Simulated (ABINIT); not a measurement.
The system is GaF.

```
Ga F
1.0
     2.88766    0.00000    0.00000
     0.00000    2.88766    0.00000
     0.00000    0.00000    3.91613
Ga F
1 1
Direct
  0.00000 0.00000 0.00000
  0.50000 0.50000 0.50000
```

The cell was built by a generator and needn't be a form met in nature.

- Program: ABINIT 10.8.3 (patched build)
- Task: relaxation of cell and atoms
- Functional: PBE
- Potentials or basis: JTH PAW PBE v2.0
- Cutoff: 626 eV
- k mesh: 9 × 9 × 7
- Occupations: fermi-dirac, width 0.05 eV
- Spin: no spin polarisation

At the start: pressure -3.8 GPa; volume 16.33 Å³/atom.

How do energy, volume and symmetry change on relaxing?

Over 7 steps the energy falls by 132.7 meV/atom and the volume is 15.85 Å³/atom (-2.9 %); space group Pm-3m (No. 221, to 0.05 Å).

Step by step:
```
step  energy change (eV)  largest force (eV/Å)  pressure (GPa)  volume (Å³)
   1              0.0000                0.0000           -3.76        32.65
   2             -0.0393                0.0000           -3.19        32.28
   3             -0.2001                0.0000            3.45        29.24
   4             -0.2081                0.0000            3.38        29.34
   5             -0.2652                0.0000            0.13        31.61
   6             -0.2654                0.0000            0.09        31.65
   7             -0.2654                0.0000            0.01        31.70
```

Final structure:
```
Ga F
1.0
     3.16723    0.00000    0.00000
     0.00000    3.16723    0.00000
     0.00000    0.00000    3.16026
Ga F
1 1
Direct
  0.00000 0.00000 0.00000
  0.50000 0.50000 0.50000
```

Run time: the PBE cell relaxation behind this (2 atoms in its input) took 3.8 min of wall time on one thread of Arm Neoverse V2. The command was `abinit run.abi > log 2>&1`. The host was shared with other jobs, which can slow a run.
